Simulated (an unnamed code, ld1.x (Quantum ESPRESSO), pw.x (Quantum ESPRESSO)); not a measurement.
## From atom to crystal: ultrasoft potential for iodine

| Quantity | Value |
| --- | --- |
| Element | iodine (I) |
| Generator | ld1.x (Quantum ESPRESSO) 7.5 |
| Type | ultrasoft |
| Functional | PBE |
| Relativity | scalar-relativistic |
| Frozen core | [Kr] 4d10 |
| Valence charge | 7 |
| Reference configuration | 5s2 5p5 |
| Partial waves | 5s (bound): rcut 1.40, rcutus 1.90 bohr; 5s channel at 0.2 Ry: rcut 1.40, rcutus 1.90 bohr; 5p (bound): rcut 2.05, rcutus 2.35 bohr; 5p channel at 1.4 Ry: rcut 2.05, rcutus 2.35 bohr |
| Local potential | all-electron potential smoothed inside 1.95 bohr (lloc = -2) |
| Core correction | a·sin(br)/r model core, default radius (core density twice the valence density) |
| Augmentation charge | PSQ, inside the norm-conserving radii |

Atomic tests: cutoffs needed: 12 Ry and 18 Ry (the cutoffs (Ry, on a coarse ladder) from which the occupation-weighted sum of valence levels, in a spherical-Bessel basis at the reference potential, stays within 10 and 1 mRy of its value at 400 Ry); ghost test: no extra level below or beside the all-electron valence levels (s, p, d, f tested) (spherical-Bessel basis up to 400 Ry, 20 bohr box); configuration tests: test run stopped at test 6 of 7 (negative rho).

Crystal test: diamond I in pw.x 7.5, no spin, 8³ k-points, Fermi–Dirac smearing 0.01 Ry, cutoffs 40/320 Ry. The lattice is a test structure that the element need not adopt, and mesh and smearing are coarse.

pw.x input:

```
&control
  calculation='scf', prefix='x', pseudo_dir='./', outdir='./tmp', tstress=.true., disk_io='none'
/
&system
  ibrav=0, nat=2, ntyp=1, ecutwfc=40, ecutrho=320, nbnd=15,
  occupations='smearing', smearing='fd', degauss=0.01
/
&electrons
  conv_thr=1e-09, mixing_beta=0.4, electron_maxstep=70
/
ATOMIC_SPECIES
I 1.0 I.UPF
CELL_PARAMETERS angstrom
  0.00000000 3.95282072 3.95282072
  3.95282072 0.00000000 3.95282072
  3.95282072 3.95282072 0.00000000
ATOMIC_POSITIONS crystal
I 0.0000 0.0000 0.0000
I 0.2500 0.2500 0.2500
K_POINTS automatic
8 8 8 0 0 0
```

```bash
pw.x < I.scf.in > I.scf.out
```

**Question.** How does the run end?

**Answer.** It converges; the pressure is -1.74 GPa against 0.01 GPa from all-electron LAPW. This is a poor potential for the solid. Atomic configuration tests: test run stopped at test 6 of 7 (negative rho). The log shows:

```
     lattice parameter (alat)  =      10.5638  a.u.
     unit-cell volume          =     833.5813 (a.u.)^3
     number of electrons       =        14.00
     number of Kohn-Sham states=           15
     kinetic-energy cutoff     =      40.0000  Ry
     charge density cutoff     =     320.0000  Ry
     scf convergence threshold =      1.0E-09
     Exchange-correlation= PBE
     number of k points=    29  Fermi-Dirac smearing, width (Ry)=  0.0100
     iteration #  1     ecut=    40.00 Ry     beta= 0.40
     c_bands:  1 eigenvalues not converged
     total energy              =     -64.66578432 Ry
     estimated scf accuracy    <       0.00128009 Ry
     iteration #  2     ecut=    40.00 Ry     beta= 0.40
     total energy              =     -64.66586501 Ry
     estimated scf accuracy    <       0.00035902 Ry
     iteration #  3     ecut=    40.00 Ry     beta= 0.40
     total energy              =     -64.66590002 Ry
     estimated scf accuracy    <       0.00001290 Ry
     iteration #  4     ecut=    40.00 Ry     beta= 0.40
     total energy              =     -64.66590201 Ry
     estimated scf accuracy    <       0.00000029 Ry
     iteration #  5     ecut=    40.00 Ry     beta= 0.40
     total energy              =     -64.66590208 Ry
     estimated scf accuracy    <       0.00000004 Ry
     iteration #  6     ecut=    40.00 Ry     beta= 0.40
     the Fermi energy is     0.2930 ev
!    total energy              =     -64.66590209 Ry
     estimated scf accuracy    <          3.1E-10 Ry
     smearing contrib. (-TS)   =      -0.01946625 Ry
     The total energy is F=E-TS. E is the sum of the following terms:
     one-electron contribution =      -8.86314539 Ry
     hartree contribution      =       8.73780397 Ry
     xc contribution           =     -29.18481752 Ry
     ewald contribution        =     -35.33627689 Ry
     convergence has been achieved in   6 iterations
          total   stress  (Ry/bohr**3)                   (kbar)     P=      -17.40
     Message from routine punch:
     Nothing written, as per user request (disk_io='none')
```

Timing: one of the runs behind this needed 1.3 s on one thread of Arm Neoverse V1. The machine was shared, so the time is rough.
